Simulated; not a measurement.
Input, command and steps of a relaxation.

```yaml
crystal:
  lattice:
    - [4.0319045665, 0.0, 0.0]
    - [-2.0159522832, 3.4917317802, 0.0]
    - [0.0, 0.0, 30.0]
  atoms:
    - { symbol: La, position: [0.0, 0.0, 0.5749675984] }
    - { symbol: Ge, position: [0.3333333333, 0.6666666667, 0.513417706] }
    - { symbol: Ge, position: [0.6666666667, 0.3333333333, 0.4782813623] }
  periodic: [true, true, false]
basis:
  ecutwfc: 420
kpoints:
  mp_grid: { grid: [12, 12, 1] }
hamiltonian:
  xc: pbe
  dispersion: d3bj
scf:
  occupations: { method: gaussian, width: 0.1 }
output:
  forces: true
  stress: true
  eigenvalues: true
  write_density: true
  write_potential: true
  elf: true
  volumetric_format: npy
relax:
  adjacent_minimum: "off"
  f_tol: 0.005
  max_steps: 80
  cell: { stress_2d_tol: 0.02 }
```

```bash
dft run input.yaml --threads 2 --pin off --max-ram 5632MiB --backend cpu --events-out ev --progress --plain --runs-dir out
```

The calculation used DFT PBE+D3(BJ), scalar-relativistic, plane waves, PAW.

Of 5 frames 5 are shown, positions in Å and forces in eV/Å; the SCF threshold varies from step to step. Steps run on the plane waves of an earlier cell, with a Pulay correction in the pressure. The basis is chosen afresh for the last frame, the zero of the energies, and can be on the way; energy and pressure step there, also at an unchanged geometry.

```xyz
3
Lattice="4.0319 0.0000 0.0000 -2.0160 3.4917 0.0000 0.0000 0.0000 30.0000" Properties=species:S:1:pos:R:3:forces:R:3 pbc="T T F" step=1 free_energy_over_end_meV_per_atom=0.27
La    0.0000    0.0000   17.2490    0.0000    0.0000    0.0030
Ge    0.0000    2.3278   15.4025    0.0000    0.0000    0.0730
Ge    2.0160    1.1639   14.3484    0.0000    0.0000   -0.0760
3
Lattice="4.0301 0.0000 0.0000 -2.0151 3.4902 0.0000 0.0000 0.0000 30.0000" Properties=species:S:1:pos:R:3:forces:R:3 pbc="T T F" step=2 free_energy_over_end_meV_per_atom=0.06
La    0.0000    0.0000   17.2548    0.0000    0.0000   -0.0200
Ge    0.0000    2.3268   15.4098    0.0000    0.0000    0.0090
Ge    2.0151    1.1634   14.3353    0.0000    0.0000    0.0100
3
Lattice="4.0337 0.0000 0.0000 -2.0168 3.4933 0.0000 0.0000 0.0000 30.0000" Properties=species:S:1:pos:R:3:forces:R:3 pbc="T T F" step=3 free_energy_over_end_meV_per_atom=0.01
La    0.0000    0.0000   17.2509    0.0000    0.0000   -0.0050
Ge    0.0000    2.3289   15.4110    0.0000    0.0000    0.0060
Ge    2.0168    1.1644   14.3381    0.0000    0.0000   -0.0010
3
Lattice="4.0364 0.0000 0.0000 -2.0182 3.4956 0.0000 0.0000 0.0000 30.0000" Properties=species:S:1:pos:R:3:forces:R:3 pbc="T T F" step=4 free_energy_over_end_meV_per_atom=0.01
La    0.0000    0.0000   17.2490    0.0000    0.0000    0.0010
Ge    0.0000    2.3304   15.4123    0.0000    0.0000    0.0000
Ge    2.0182    1.1652   14.3388    0.0000    0.0000   -0.0010
3
Lattice="4.0364 0.0000 0.0000 -2.0182 3.4956 0.0000 0.0000 0.0000 30.0000" Properties=species:S:1:pos:R:3:forces:R:3 pbc="T T F" step=5 free_energy_over_end_meV_per_atom=0.00
La    0.0000    0.0000   17.2490    0.0000    0.0000    0.0010
Ge    0.0000    2.3304   15.4123    0.0000    0.0000    0.0000
Ge    2.0182    1.1652   14.3388    0.0000    0.0000   -0.0010
```

The run took 67 s on 2 threads of Arm Neoverse V1 (shared host), peak memory 0.66 GiB.

Spin-orbit coupling is left out, which matters for the bands of heavy elements. The sheet is a generated trial structure of the MX2ene type, which may not exist.
